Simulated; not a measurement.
An input:

```yaml
crystal:
  lattice:
    - [2.9019750416, 0.0, 0.0]
    - [0.0, 2.9019750416, 0.0]
    - [0.0, 0.0, 2.9019750416]
  atoms:
    - { symbol: Zr, position: [0.0, 0.0, 0.0] }
hamiltonian:
  xc: pbesol
  pseudopotentials:
    kind: paw
    paw:
      Zr: "pseudopotentials/Zr.paw"
basis:
  ecutwfc: 420
  fft_grid_basis: typed
kpoints:
  mp_grid: { grid: [12, 12, 12], shift: [0, 0, 0] }
magnetization:
  spin_polarized: false
scf:
  occupations: { method: fermi_dirac, width: 0.1 }
  lower_state_search: "off"
output:
  stress: true
```

and its output:

```
Warning: the record states the generating functional pbe (its physics header spells it `PBE`), which answers neither for hamiltonian.xc's functional nor for the pbesol family's — results may be inconsistent (PPs are generated against a specific XC)
Engine: dft, aarch64-unknown-linux-gnu
Pseudopotentials: kind: paw
Pseudopotential: Zr, paw, valence charge 12, recommended cutoff 420 eV (normal) 
Functional definition: PBEsol
  exchange = pbesol_x
  correlation = pbesol_c
Crystal: 1 atoms, lattice volume = 24.439 Å³
Basis set: ecut = 420 eV, 461 PW (Γ)
Bands: 10, of which v1, the nominal top of the filled ones, is band 6 counted from 1 (5 counted from 0)
Symmetry: 48 space group operations
Space group: Pm-3m (ITA 221), of the structure as read, at distance tolerance 2.9e-5 Å
k-points: 84 of 1728
Non-local potential: Zr, projectors of the file, l = 0: 3, l = 1: 2, l = 2: 2, l = 3: 2
PAW form: soft (Blöchl's): semilocal exchange-correlation on the pseudo side does not see the compensation charge
PAW frozen core: Zr, regenerated for the run's functional, and the local potential with it (the file was generated under x = pbe(κ = 0.804, μ = 0.2195149727645171), c = pbe(β = 0.06672455060314922))
PAW one-centre angular grid: Zr, 590 points (default); XC on 64 Gauss nodes
Initial density: superposition of atomic densities (neutral atoms: chi_scale 0, normalization atom), corrected by the library's trained network
Initial wavefunctions: pseudopotential atomic-orbital guess
Functional: x = pbesol(κ = 0.804, μ = 0.12345679012345678), c = pbesol(β = 0.046)
SCF iter   1: F=—  HF=-4127.773597 eV  |F-HF|=—  |Δ(HF+E_count)|=         —  Δρ=3.83e-3  dr2=4.25e-3  ethr=1.77e-3  ⟨swp⟩=5.0  Hψ=4720  notcnv=0
SCF iter   2: F=—  HF=-4127.772567 eV  |F-HF|=—  |Δ(HF+E_count)|=   1.03e-3  Δρ=2.44e-3  dr2=1.73e-3  ethr=3.54e-5  ⟨swp⟩=1.0  Hψ=1512  notcnv=0
SCF iter   3: F=—  HF=-4127.772320 eV  |F-HF|=—  |Δ(HF+E_count)|=   2.47e-4  Δρ=2.22e-4  dr2=8.78e-6  ethr=1.44e-5  ⟨swp⟩=2.1  Hψ=1025  notcnv=0
SCF iter   4: F=—  HF=-4127.772320 eV  |F-HF|=—  |Δ(HF+E_count)|=   6.36e-9  Δρ=4.19e-5  dr2=2.69e-7  ethr=7.32e-8  ⟨swp⟩=2.8  Hψ=1380  notcnv=0
iter 5 did not close the SCF: its close was put off for the readings that it lacked (scf_convergence_deferred on its scf_iter line)
SCF iter   5: F=-4127.772320 eV  HF=-4127.772320 eV  |F-HF|=5.28e-9  |Δ(HF+E_count)|=   7.12e-8  Δρ=8.85e-6  dr2=1.35e-8  ethr=2.24e-9  ⟨swp⟩=1.9  Hψ=1215  notcnv=0
SCF iter   6: F=-4127.772320 eV  HF=-4127.772320 eV  |F-HF|=1.82e-10  |Δ(HF+E_count)|=   2.62e-9  Δρ=2.39e-6  dr2=5.09e-10  ethr=1.13e-10  ⟨swp⟩=2.0  Hψ=2616  notcnv=0
SCF 1 converged in 6 iterations: F = -4127.772320 eV  dr2 = 5.09e-10
SCF converged after 6 iterations
Free energy (F): -4127.772320 eV
Harris-Foulkes:  -4127.772320 eV  (|F-HF|=1.82e-10)
Internal energy: -4127.705283 eV  (E = F + TS)
E sigma→0 (E₀):  -4127.738801 eV
Entropy (-TS):   -0.067037 eV (-67.037 meV/atom)
Fermi energy:    12.781684 eV
--- Per-component energies (eV) ---
  E_band       = -107.666684
  E_kinetic    = 333.505308
  E_local      = -689.026095  (includes V_loc(G=0)·N_el)
  E_nonlocal   = 83.964250
  E_hartree    = 217.983026
  E_xc         = -159.865421
  E_vxc        = -189.622786  (∫ρ·V_xc dr)
  E_paw        = -2900.764659  (= ΣΔE_a)
  E_vpaw       = -82.453280  (= ΣTr[D̂ρ^β])
  E_aug_tail   = 0.000024  (compensation charges beyond the density's cutoff)
  E_ewald      = -1013.667437
  E_core_change = 0.165720  (= ΣΔE_core)
  E_smearing   = -0.067037  (= −TS)
  E_closure    = 0.000000  (closes the sum)
  Σ components = -4127.772320   (vs F -4127.772320, Δ=0.00e0)
--- Stress (GPa, compression-positive) ---
       -2.389376       0.000000      -0.000000
        0.000000      -2.389376       0.000000
        0.000000       0.000000      -2.389376
  P = ⅓ Tr σ = -2.3894 GPa (-23.894 kbar)
```

Timing: the PBEsol equation of state behind this needed 0.94 s (wall time) on 2 threads of Arm Neoverse V1. The host was shared with other jobs. The program was a development build.
